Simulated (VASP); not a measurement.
# Settings for InSe: equation of state

InSe, R3m (no. 160), 4 atoms in the cell. LDA; PAW potentials In_d, Se (LDA set). VASP 6.6.1.

Wanted: equilibrium volume within 0.2 %; bulk modulus within 1 %.

What the run is for: equation of state.

Caution: the series after EDIFF ran at its loose choice, so their scatter is partly unfinished convergence.

The series start from Plane-wave cutoff (eV): 310; k-point mesh: 7 × 7 × 7; Volumes: 5 from 0.92 to 1.08; Precision mode (PREC): Accurate; Electronic threshold (eV): 1e-6; Aspherical gradient terms in the spheres (LASPH): yes; Start of each volume: each volume from scratch. Each series keeps the choices made before it, and each single choice may use up half of a tolerance. Times cover all steps of a run.

## Plane-wave cutoff (eV)

| Plane-wave cutoff (eV) | Equilibrium volume (Å³/atom) | Bulk modulus (GPa) | Time (s) |
|---|---|---|---|
| 190 | 28.52 | 48.88 | 35 |
| 240 | 28.51 | 54.62 | 61 |
| 280 | 28.5 | 54.92 | 64 |
| 310 | 28.49 | 54.89 | 103 |
| 360 | 28.49 | 54.93 | 117 |
| 420 | 28.49 | 54.86 | 136 |
| 500 | 28.49 | 54.85 | 234 |
| 620 (reference) | 28.49 | 54.85 | 329 |

Chosen: 240, the loosest value from which every tighter one stays within half of the tolerance.

## k-point mesh

| k-point mesh | Equilibrium volume (Å³/atom) | Bulk modulus (GPa) |
|---|---|---|
| 2 × 2 × 2 | 29.97 | 45.31 |
| 3 × 3 × 3 | 29 | 51.52 |
| 4 × 4 × 4 | 28.64 | 53.88 |
| 5 × 5 × 5 | 28.56 | 53.81 |
| 7 × 7 × 7 | 28.51 | 54.62 |
| 8 × 8 × 8 | 28.51 | 54.77 |
| 10 × 10 × 10 (reference) | 28.5 | 54.83 |

Chosen: 7 × 7 × 7.

## Volumes

| Volumes | Equilibrium volume (Å³/atom) | Bulk modulus (GPa) |
|---|---|---|
| 5 from 0.88 to 1.12 | 28.51 | 54.7 |
| 5 from 0.92 to 1.08 | 28.51 | 54.62 |
| 7 from 0.91 to 1.09 (reference) | 28.51 | 54.64 |

Chosen: 5 from 0.88 to 1.12.

## Precision mode (PREC)

| Precision mode (PREC) | Equilibrium volume (Å³/atom) | Bulk modulus (GPa) | Time (s) |
|---|---|---|---|
| SingleN | 28.52 | 53.83 | 21 |
| Normal | 28.48 | 55.07 | 24 |
| Accurate (reference) | 28.51 | 54.7 | 59 |

Chosen: Accurate; the one before it in the list is off by more than half of the tolerance.

## Electronic threshold (eV)

| Electronic threshold (eV) | Equilibrium volume (Å³/atom) | Bulk modulus (GPa) | Time (s) |
|---|---|---|---|
| 0.001 | 28.51 | 54.7 | 42 |
| 0.0001 | 28.51 | 54.7 | 49 |
| 1e-5 | 28.51 | 54.7 | 62 |
| 1e-6 | 28.51 | 54.7 | 59 |
| 1e-7 (reference) | 28.51 | 54.7 | 68 |

Chosen: 0.001.

## Aspherical gradient terms in the spheres (LASPH)

| Aspherical gradient terms in the spheres (LASPH) | Equilibrium volume (Å³/atom) | Bulk modulus (GPa) | Time (s) |
|---|---|---|---|
| yes | 28.51 | 54.7 | 42 |
| no | 28.51 | 54.7 | 46 |

Chosen: yes; no other choice that stays within half of the tolerance saves 30 % of the time.

## Start of each volume

| Start of each volume | Equilibrium volume (Å³/atom) | Bulk modulus (GPa) | Time (s) |
|---|---|---|---|
| each volume from scratch | 28.51 | 54.7 | 42 |
| orbitals of the volume before (WAVECAR) | 28.5 | 55.04 | 35 |

Chosen: each volume from scratch.

## All choices together

| Input | Equilibrium volume (Å³/atom) | Bulk modulus (GPa) | Time (s) |
|---|---|---|---|
| the program's defaults (naive) | 28.64 | 52.16 | 10 |
| chosen settings | 28.51 | 54.7 | 42 |
| reference settings throughout | 28.49 | 54.88 | 1397 |

The tolerance is met.

## The input

INCAR:
```
ALGO = Normal
EDIFF = 0.001
EFERMI = MIDGAP
ENCUT = 240
GGA = CA
GGA_COMPAT = F
ISIF = 2
ISMEAR = 0
KPAR = 8
LASPH = T
LCHARG = F
LREAL = F
LWAVE = F
NELM = 120
NSW = 0
PREC = Accurate
SIGMA = 0.03
```

KPOINTS:
```
Automatic mesh
0
Gamma
  7 7 7
  0 0 0
```

POSCAR.step1:
```
InSe
1.0
    1.9165679428      1.1065310177      8.0879167187
   -1.9165679428      1.1065310177      8.0879167187
    0.0000000000     -2.2130620355      8.0879167187
In Se
2 2
Direct
    0.8886000000      0.8886000000      0.8886000000
    0.0000000000      0.0000000000      0.0000000000
    0.1719000000      0.1719000000      0.1719000000
    0.3835000000      0.3835000000      0.3835000000
```

POSCAR.step2:
```
InSe
1.0
    1.9591722174      1.1311286071      8.2677067576
   -1.9591722174      1.1311286071      8.2677067576
    0.0000000000     -2.2622572143      8.2677067576
In Se
2 2
Direct
    0.8886000000      0.8886000000      0.8886000000
    0.0000000000      0.0000000000      0.0000000000
    0.1719000000      0.1719000000      0.1719000000
    0.3835000000      0.3835000000      0.3835000000
```

POSCAR.step3:
```
InSe
1.0
    2.0000000000      1.1547005384      8.4400000000
   -2.0000000000      1.1547005384      8.4400000000
    0.0000000000     -2.3094010768      8.4400000000
In Se
2 2
Direct
    0.8886000000      0.8886000000      0.8886000000
    0.0000000000      0.0000000000      0.0000000000
    0.1719000000      0.1719000000      0.1719000000
    0.3835000000      0.3835000000      0.3835000000
```

POSCAR.step4:
```
InSe
1.0
    2.0392256448      1.1773474750      8.6055322212
   -2.0392256448      1.1773474750      8.6055322212
    0.0000000000     -2.3546949500      8.6055322212
In Se
2 2
Direct
    0.8886000000      0.8886000000      0.8886000000
    0.0000000000      0.0000000000      0.0000000000
    0.1719000000      0.1719000000      0.1719000000
    0.3835000000      0.3835000000      0.3835000000
```

POSCAR.step5:
```
InSe
1.0
    2.0769976407      1.1991551470      8.7649300439
   -2.0769976407      1.1991551470      8.7649300439
    0.0000000000     -2.3983102940      8.7649300439
In Se
2 2
Direct
    0.8886000000      0.8886000000      0.8886000000
    0.0000000000      0.0000000000      0.0000000000
    0.1719000000      0.1719000000      0.1719000000
    0.3835000000      0.3835000000      0.3835000000
```

Commands (each step's output is kept before the next begins):
```
cat potpaw_LDA.64/In_d/POTCAR potpaw_LDA.64/Se/POTCAR > POTCAR
cp POSCAR.step1 POSCAR
mpirun -np 8 vasp_std > vasp.out
cp POSCAR.step2 POSCAR
mpirun -np 8 vasp_std > vasp.out
cp POSCAR.step3 POSCAR
mpirun -np 8 vasp_std > vasp.out
cp POSCAR.step4 POSCAR
mpirun -np 8 vasp_std > vasp.out
cp POSCAR.step5 POSCAR
mpirun -np 8 vasp_std > vasp.out
```

Limits: Every volume keeps the cell's shape and the atoms' fractional positions, so the modulus is that of a clamped cell, stiffer than the relaxed one, above all in layered crystals.

The chosen input took VASP 6.6.1 42 s on 8 cores (Intel Xeon 6975P-C (Granite Rapids)), a shared host.

## An input that fails: cutoff far too low, on coarse grids (PREC = Low)

The electronic steps end as usual, but the curve of energy over volume can't be fitted.

Changes against the starting input:
```
(all steps)
- PREC = Accurate
- NELM = 120
- ENCUT = 310
+ PREC = Low
+ NELM = 90
+ ENCUT = 140
```
